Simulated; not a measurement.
# LaPd3 (AuCu3 type): how the settings move a single-point run

Question: which choices in the input matter for LaPd3 (AuCu3 type)?

Program: an electronic-structure code. Level of theory: reference: DFT PBE, scalar-relativistic, plane waves, PAW. These are calculated values, not measurements.

## (1) The structure to begin with

It takes space group Pm-3m (No. 221, cubic). The conventional cell has a = 4.228 Å, b = 4.228 Å, c = 4.228 Å, α = 90.00°, β = 90.00°, γ = 90.00°. Around La (site symmetry m-3m) lie 12 Pd at 2.99 Å. Around Pd (site symmetry 4/mmm) lie 4 La at 2.99 Å and 8 Pd at 2.99 Å.

Structure file:

```cif
data_structure
_symmetry_space_group_name_H-M 'P 1'
_symmetry_Int_Tables_number 1
_cell_length_a 4.2280
_cell_length_b 4.2280
_cell_length_c 4.2280
_cell_angle_alpha 90.000
_cell_angle_beta 90.000
_cell_angle_gamma 90.000
_cell_volume 75.58
loop_
_atom_site_label
_atom_site_type_symbol
_atom_site_fract_x
_atom_site_fract_y
_atom_site_fract_z
_atom_site_occupancy
La1 La 0.00000 0.00000 0.00000 1
Pd1 Pd 0.00000 0.50000 0.50000 1
Pd2 Pd 0.50000 0.50000 0.00000 1
Pd3 Pd 0.50000 0.00000 0.50000 1
```

## (2) Baseline

Contents of input.yaml:

```yaml
crystal:
  lattice:
    - [4.2279988746, 0.0, 0.0]
    - [0.0, 4.2279988746, 0.0]
    - [0.0, 0.0, 4.2279988746]
  atoms:
    - { symbol: La, position: [0.0, 0.0, 0.0] }
    - { symbol: Pd, position: [0.0, 0.5, 0.5] }
    - { symbol: Pd, position: [0.5, 0.5, 0.0] }
    - { symbol: Pd, position: [0.5, 0.0, 0.5] }
basis:
  ecutwfc: 420
  ecutrho_ratio: 4
kpoints:
  mp_grid: { grid: [6, 6, 6] }
hamiltonian:
  xc: pbe
scf:
  occupations: { method: gaussian, width: 0.05 }
output:
  forces: true
  stress: true
  eigenvalues: true
```

Command:

```bash
dft run input.yaml --threads 4 --pin off --max-ram 6144MiB --backend cpu --events-out ev --progress --plain --runs-dir out
```

Excerpt of the output:

```text
[...]
Basis set: ecut = 420 eV, 1419 PW (Γ), exchange–correlation on 60×60×60 points (8 copies of the dense FFT grid, shifted against one another)
[...]
k-points: 20 of 216
[...]
SCF iter   1: F=—  HF=-27171.770877 eV  |F-HF|=—  |Δ(HF+E_count)|=         —  Δρ=1.41e-3  dr2=1.03e-3  ethr=1.77e-3  ⟨swp⟩=4.5  Hψ=2667  notcnv=0
preconditioner: auto → Resta (q_TF=auto, 2.661 Å⁻¹)  ε∞=15.6  [insulator: Δε(μ)=0.099 eV  Ē_g=6.989 eV  σ=0.050 eV  W_gap=0.83  n_scr=26 (ndim 8)  ℏωp=26.7 eV  f_vac=0.000  D(μ)=2.19/eV (n_scr^D=18)  ε∞_Penn≈15.6]
SCF iter   2: F=—  HF=-27171.770581 eV  |F-HF|=—  |Δ(HF+E_count)|=   2.97e-4  Δρ=8.04e-4  dr2=4.39e-4  ethr=1.58e-6  ⟨swp⟩=3.2  Hψ=1730  notcnv=0  defer=9
[...]
SCF iter   5: F=—  HF=-27171.770752 eV  |F-HF|=—  |Δ(HF+E_count)|=   3.75e-7  Δρ=1.55e-5  dr2=1.48e-7  ethr=3.95e-9  ⟨swp⟩=2.1  Hψ=1083  notcnv=0  defer=5
SCF iter   6: F=-27171.770752 eV  HF=-27171.770752 eV  |F-HF|=8.31e-9  |Δ(HF+E_count)|=   5.62e-9  Δρ=5.31e-6  dr2=2.08e-8  ethr=1.54e-10  ⟨swp⟩=7.9  Hψ=3257  notcnv=0
[...]
SCF converged after 6 iterations
Free energy (F): -27171.770752 eV
[...]
E sigma→0 (E₀):  -27171.769429 eV
[...]
Fermi energy:    16.808727 eV
[...]
  P = ⅓ Tr σ = 0.5389 GPa (5.389 kbar)
[...]
```

It took 1.5 s on 4 threads of Arm Neoverse V1, shared host; peak memory 0.35 GiB.

## (3) Changed: occupations.method cold, occupations.width 0.15

input.yaml, as its differences from that of step 2:

```diff
@@ -18,3 +18,3 @@
 scf:
-  occupations: { method: gaussian, width: 0.05 }
+  occupations: { method: cold, width: 0.15 }
 output:
@@ -22,2 +22 @@
   stress: true
-  eigenvalues: true
```

Command:

```bash
dft run input.yaml --threads 4 --pin off --max-ram 6144MiB --backend cpu --events-out ev --progress --plain --runs-dir out
```

What it wrote (excerpt; [...] marks lines left out):

```text
Warning: RAYON_NUM_THREADS=4 ignored (pool sized by the plan → 4); use --threads N
[...]
Pseudopotentials: kind: paw
Pseudopotential: La, paw, valence charge 11, recommended cutoff 420 eV (normal), La.paw
Pseudopotential: Pd, paw, valence charge 18, recommended cutoff 420 eV (normal), Pd.paw
Functional definition: PBE
[...]
Crystal: 4 atoms, lattice volume = 75.580 Å³
Basis set: ecut = 420 eV, 1419 PW (Γ), exchange–correlation on 60×60×60 points (8 copies of the dense FFT grid, shifted against one another)
Bands: 38, of which v1, the nominal top of the filled ones, is band 33 counted from 1 (32 counted from 0)
Symmetry: 48 space group operations
Space group: Pm-3m (ITA 221), of the structure as read, at distance tolerance 4.2e-5 Å
k-points: 20 of 216
[...]
SCF iter   1: F=—  HF=-27171.770696 eV  |F-HF|=—  |Δ(HF+E_count)|=         —  Δρ=1.46e-3  dr2=1.52e-3  ethr=1.77e-3  ⟨swp⟩=4.2  Hψ=2585  notcnv=0
[...]
SCF iter   7: F=-27171.770540 eV  HF=-27171.770540 eV  |F-HF|=5.97e-10  |Δ(HF+E_count)|=   3.90e-8  S|Δr|=    0.00e0  Δρ=3.23e-6  dr2=7.56e-9  ethr=1.54e-10  ⟨swp⟩=4.8  Hψ=2727  notcnv=0
[...]
SCF converged after 7 iterations
Stability not checked: this state was not tested for a lower state beside it, because cold or Methfessel-Paxton smearing, or corrected tetrahedra, fill the levels in a way that the test cannot read (fill_not_monotonic; see scf.lower_state_search)
Free energy (F): -27171.770540 eV
[...]
E sigma→0 (E₀):  -27171.767974 eV
Entropy (-TS):   -0.007696 eV (-1.924 meV/atom)
Fermi energy:    16.813979 eV
[...]
--- Forces (eV/Å), atoms counted from 1 ---
  atom   1  La    -0.00000000    -0.00000000    -0.00000000
  atom   2  Pd     0.00000000    -0.00000000    -0.00000000
  atom   3  Pd     0.00000000    -0.00000000     0.00000000
  atom   4  Pd     0.00000000    -0.00000000    -0.00000000
[...]
--- Stress (GPa, compression-positive) ---
        0.490869      -0.000000      -0.000000
        0.000000       0.490869       0.000000
        0.000000       0.000000       0.490869
  P = ⅓ Tr σ = 0.4909 GPa (4.909 kbar)
```

Run time: 0.96 s. Hardware: 4 threads of Arm Neoverse V1, shared host; peak memory 0.34 GiB.

Changing the smearing hardly moves the energy: +0.4 meV/atom. Cost: 7 SCF cycles against 6, 0.96 s against 1.5 s.

## (4) Changed: mp_grid.shift [0.5, 0.5, 0.5], xc r2scan

input.yaml, as its differences from that of step 2:

```diff
@@ -14,5 +14,5 @@
 kpoints:
-  mp_grid: { grid: [6, 6, 6] }
+  mp_grid: { grid: [6, 6, 6], shift: [0.5, 0.5, 0.5] }
 hamiltonian:
-  xc: pbe
+  xc: r2scan
 scf:
@@ -22,2 +22 @@
   stress: true
-  eigenvalues: true
```

Command:

```bash
dft run input.yaml --threads 4 --pin off --max-ram 6144MiB --backend cpu --events-out ev --progress --plain --runs-dir out
```

What it wrote (excerpt; [...] marks lines left out):

```text
Warning: basis.ecutwfc = 420 eV is below the records' recommended 500 eV, and the density's cutoff is lower with it unless basis.ecutrho_ratio is high enough to keep the records' density cutoff: compare with a run at a higher cutoff
Warning: basis.ecutrho_ratio = 4 (ecutrho = 1680 eV) is below the records' recommended 2000 eV
Warning: RAYON_NUM_THREADS=4 ignored (pool sized by the plan → 4); use --threads N
[...]
[... 1 set-up line as earlier in the session ...]
Pseudopotential: La, paw, valence charge 11, recommended cutoff 500 eV (meta_gga), La.paw
Pseudopotential: Pd, paw, valence charge 18, recommended cutoff 500 eV (meta_gga), Pd.paw
Functional definition: r2SCAN
[...]
Crystal: 4 atoms, lattice volume = 75.580 Å³
Basis set: ecut = 420 eV, 1419 PW (Γ), exchange–correlation on 120×120×120 points (64 copies of the dense FFT grid, shifted against one another)
Bands: 38, of which v1, the nominal top of the filled ones, is band 33 counted from 1 (32 counted from 0)
[... 2 set-up lines as earlier in the session ...]
k-points: 10 of 216
[...]
SCF iter   1: F=—  HF=-27225.157948 eV  |F-HF|=—  |Δ(HF+E_count)|=         —  Δρ=1.82e-2  dr2=3.59e-1  dr2_τ=3.40e-2  ethr=1.77e-3  ⟨swp⟩=4.5  Hψ=1344  notcnv=0
[...]
SCF iter   8: F=-27225.201704 eV  HF=-27225.201704 eV  |F-HF|=8.65e-9  |Δ(HF+E_count)|=   1.58e-7  Δρ=4.63e-6  dr2=2.26e-8  dr2_τ=4.29e-10  ethr=1.54e-10  ⟨swp⟩=4.8  Hψ=1444  notcnv=0
[...]
SCF converged after 8 iterations
Free energy (F): -27225.201704 eV
[...]
E sigma→0 (E₀):  -27225.200137 eV
Entropy (-TS):   -0.003134 eV (-0.784 meV/atom)
Fermi energy:    16.975418 eV
[...]
--- Forces (eV/Å), atoms counted from 1 ---
  atom   1  La    -0.00000000     0.00000000    -0.00000000
  atom   2  Pd     0.00000000     0.00000000     0.00000000
  atom   3  Pd     0.00000000    -0.00000000     0.00000000
  atom   4  Pd     0.00000000    -0.00000000     0.00000000
[...]
--- Stress (GPa, compression-positive) ---
       -2.178106       0.000000       0.000000
        0.000000      -2.178106       0.000000
       -0.000000       0.000000      -2.178106
  P = ⅓ Tr σ = -2.1781 GPa (-21.781 kbar)
```

Run time: 1.4 s. Hardware: 4 threads of Arm Neoverse V1, shared host; peak memory 0.41 GiB.

Total energies don't compare across a change of functional; the pressure goes from 0.5 to -2.2 GPa. The k-point mesh changed too. The cutoff is under what these potentials recommend, as the log warns, so basis error is mixed in.

## (5) Changed: ecutrho_ratio 12

input.yaml, as its differences from that of step 2:

```diff
@@ -12,3 +12,3 @@
   ecutwfc: 420
-  ecutrho_ratio: 4
+  ecutrho_ratio: 12
 kpoints:
@@ -22,2 +22 @@
   stress: true
-  eigenvalues: true
```

Command:

```bash
dft run input.yaml --threads 4 --pin off --max-ram 6144MiB --backend cpu --events-out ev --progress --plain --runs-dir out
```

What it wrote (excerpt; [...] marks lines left out):

```text
Warning: RAYON_NUM_THREADS=4 ignored (pool sized by the plan → 4); use --threads N
[...]
[... 4 set-up lines as earlier in the session ...]
[...]
Crystal: 4 atoms, lattice volume = 75.580 Å³
Basis set: ecut = 420 eV, 1419 PW (Γ), exchange–correlation on 100×100×100 points (8 copies of the dense FFT grid, shifted against one another)
Bands: 38, of which v1, the nominal top of the filled ones, is band 33 counted from 1 (32 counted from 0)
[... 2 set-up lines as earlier in the session ...]
k-points: 20 of 216
[...]
SCF iter   1: F=—  HF=-27171.771247 eV  |F-HF|=—  |Δ(HF+E_count)|=         —  Δρ=1.46e-3  dr2=1.03e-3  ethr=1.77e-3  ⟨swp⟩=4.4  Hψ=2632  notcnv=0
[...]
SCF iter   7: F=-27171.770750 eV  HF=-27171.770750 eV  |F-HF|=1.00e-9  |Δ(HF+E_count)|=   1.05e-8  Δρ=2.19e-6  dr2=3.81e-9  ethr=1.54e-10  ⟨swp⟩=4.5  Hψ=2774  notcnv=0
[...]
SCF converged after 7 iterations
Free energy (F): -27171.770750 eV
[...]
E sigma→0 (E₀):  -27171.769427 eV
Entropy (-TS):   -0.002647 eV (-0.662 meV/atom)
Fermi energy:    16.808712 eV
[...]
--- Forces (eV/Å), atoms counted from 1 ---
  atom   1  La    -0.00000000    -0.00000000    -0.00000000
  atom   2  Pd     0.00000000     0.00000000    -0.00000000
  atom   3  Pd     0.00000000    -0.00000000    -0.00000000
  atom   4  Pd     0.00000000    -0.00000000     0.00000000
[...]
--- Stress (GPa, compression-positive) ---
        0.538693       0.000000       0.000000
        0.000000       0.538693       0.000000
        0.000000       0.000000       0.538693
  P = ⅓ Tr σ = 0.5387 GPa (5.387 kbar)
```

Run time: 1.1 s. Hardware: 4 threads of Arm Neoverse V1, shared host; peak memory 0.46 GiB.

Changing the numerical grids hardly moves the energy: 0.0 meV/atom.

## (6) Comparison

```tsv
run	ending	energy change	pressure (GPa)	gap (eV)	force (eV/Å)	cycles	time
reference	converged	0	0.5	0.00	0.00	6	1.5 s
1: occupations.method cold, occupations.width 0.15	converged	+0.4 meV/atom (σ→0)	0.5	0.00	0.00	7	0.96 s
2: mp_grid.shift [0.5, 0.5, 0.5], xc r2scan	converged	not comparable	-2.2	0.00	0.00	8	1.4 s
3: ecutrho_ratio 12	converged	0.0 meV/atom	0.5	0.00	0.00	7	1.1 s
```

Residual by cycle in the longest SCF loop of each run; runs are numbered as in the table. The quantity is the density residual dr2, in eV.

```tsv
cycle	reference	run 1	run 2	run 3
1	0.00103	0.00152	0.359	0.00103
2	4.4e-4	7.3e-4	0.0257	4.3e-4
3	1.5e-5	3.4e-5	0.00966	5.4e-5
4	2.6e-6	1.2e-5	3.0e-4	1.0e-5
5	1.5e-7	2.2e-6	8.1e-5	1.5e-6
6	2.1e-8	1.3e-7	1.3e-5	1.2e-7
7	-	7.6e-9	1.7e-7	3.8e-9
8	-	-	2.3e-8	-
```

Run 2 ran under the cutoff that the potentials recommend, as the log warns, so basis error is mixed into its values.
